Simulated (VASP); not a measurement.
MgCl2:

```
Mg Cl
1.0
     4.44806    0.00000    0.00000
     0.00000    4.44806    0.00000
     0.00000    0.00000    3.31571
Mg Cl
1 2
Direct
  0.00000 0.00000 0.00000
  0.50000 0.00000 0.50000
  0.00000 0.50000 0.50000
```

The cell was built by a generator and needn't be a form met in nature.

| Item | Value |
| --- | --- |
| Program | VASP 6.6.1 |
| Task | single point |
| Functional | PBE |
| Potentials or basis | VASP PAW PBE potentials, release 64 (Mg, Cl) |
| Cutoff | 520 eV |
| k mesh | 6 × 6 × 8 |
| Occupations | fermi-dirac, width 0.05 eV |
| Spin | no spin polarisation |

On this cell: pressure -0.2 GPa; largest force under 0.003 eV/Å; band gap on the k mesh 0.99 eV, indirect (least direct gap 1.42 eV).

The same run follows on a disturbed copy (atoms moved at random, drawn with an rms of 0.05 Å):

```
CELL_PARAMETERS angstrom
4.44806 0.00000 0.00000
0.00000 4.44806 0.00000
0.00000 0.00000 3.31571
ATOMIC_POSITIONS crystal
Mg 0.98636 0.99122 0.99731
Cl 0.49982 0.99231 0.48939
Cl 0.99943 0.50964 0.50281
```

Question: What changes?

Answer: The energy moves by +0.6 meV/atom; pressure 0.0 GPa; largest force 0.280 eV/Å; band gap on the k mesh 1.02 eV, indirect (least direct gap 1.45 eV).

Forces in eV/Å, atoms in the order of the input:
```
Mg  -0.076 -0.088  0.001
Cl   0.058  0.257 -0.096
Cl   0.018 -0.169  0.095
```

Stress tensor (GPa, compression positive):
```
 0.04 -0.03 -0.02
-0.03  0.00  0.00
-0.02  0.00 -0.14
```

A k mesh can miss the band edges.

Of two timed runs behind this (PBE single point; inputs of 3 atoms), the shorter took 33 s of wall time and the longer 1.7 min, on one MPI rank of Intel Xeon Platinum 8488C (Sapphire Rapids). Launch command: `mpirun -np 1 vasp_std > vasp.out`. The hosts were shared with other jobs.
